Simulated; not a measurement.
Computed with DFT PBE, scalar-relativistic, plane waves, PAW. All cells share a 420 eV cutoff and Γ-centred k meshes spaced at most about 0.3 Å⁻¹ (about 0.25 or finer for metals, 2π included). Spin is collinear in cells that carry moments; the others ran without spin or lost their moments.

Each guess is relaxed in cell and atoms at zero pressure, on a coarse mesh first where it starts far from rest and then on a converged one. The steps can't lower the symmetry of the start, but it can rise. Energies are static (0 K, no zero-point motion).

Two unrelaxed guesses for Be₄Mo:

A.

```cif
data_structure
_symmetry_space_group_name_H-M 'P4mm'
_symmetry_Int_Tables_number 99
_cell_length_a 3.4796
_cell_length_b 3.4796
_cell_length_c 3.6196
_cell_angle_alpha 90.000
_cell_angle_beta 90.000
_cell_angle_gamma 90.000
_cell_volume 43.82
loop_
_atom_site_label
_atom_site_type_symbol
_atom_site_symmetry_multiplicity
_atom_site_Wyckoff_symbol
_atom_site_fract_x
_atom_site_fract_y
_atom_site_fract_z
_atom_site_occupancy
Be1 Be 1 b 0.50000 0.50000 0.53199 1
Be2 Be 2 c 0.00000 0.50000 0.45746 1
Be3 Be 1 b 0.50000 0.50000 0.03733 1
Mo1 Mo 1 a 0.00000 0.00000 0.01576 1
```

B.

```cif
data_structure
_symmetry_space_group_name_H-M 'P6mm'
_symmetry_Int_Tables_number 183
_cell_length_a 3.1334
_cell_length_b 3.1334
_cell_length_c 6.3506
_cell_angle_alpha 90.000
_cell_angle_beta 90.000
_cell_angle_gamma 120.000
_cell_volume 54.00
loop_
_atom_site_label
_atom_site_type_symbol
_atom_site_symmetry_multiplicity
_atom_site_Wyckoff_symbol
_atom_site_fract_x
_atom_site_fract_y
_atom_site_fract_z
_atom_site_occupancy
Be1 Be 3 c 0.50000 0.00000 0.78585 1
Be2 Be 1 a 0.00000 0.00000 0.93022 1
Mo1 Mo 1 a 0.00000 0.00000 0.36338 1
```

Question: Do they relax into the same structure? If not, which is lower?

Answer: No. A ends lower, by 0.95 eV/atom. A: P4mm at 8.8 Å³/atom → P4/mmm at 9.3 Å³/atom; B: P6mm at 10.8 Å³/atom → P6mm at 13.3 Å³/atom. Counting all near atoms (those within 1.25 times the shortest distance at each site; a plus sign parts nearer from farther groups; a slash parts the counts of unlike sites), the end of A has Be 5/4+4, Mo 16 and the end of B has Be 6+2/8, Mo 8. End of A. Conventional cell: a = 3.251 Å, c = 4.414 Å. Around Be on a site of symmetry 4mm lie 1 Be at 1.93 Å, 4 Be at 2.05 Å, 1 Be at 2.49 Å and 4 Mo at 2.49 Å; Be on a site of symmetry mmm has 4 Be at 2.05 Å, 4 Be at 2.30 Å and 4 Mo at 2.74 Å; Mo is surrounded by 8 Be at 2.49 Å, 8 Be at 2.74 Å and 4 Mo at 3.25 Å. End of B. Conventional cell: a = 4.123 Å, c = 4.503 Å. Around Be on a site of symmetry 2mm lie 6 Be at 2.06–2.18 Å and 2 Mo at 2.52 Å; Be on a site of symmetry 6mm is surrounded by 1 Mo at 2.17 Å, 6 Be at 2.18 Å and 1 Mo at 2.33 Å; Mo has 1 Be at 2.17 Å, 1 Be at 2.33 Å and 6 Be at 2.52 Å.

Ends held by symmetry can be saddle points. The magnetic state reached may not be the lowest. Some structure types and database cells were kept out of the candidates from the start, so a known form may be missing.
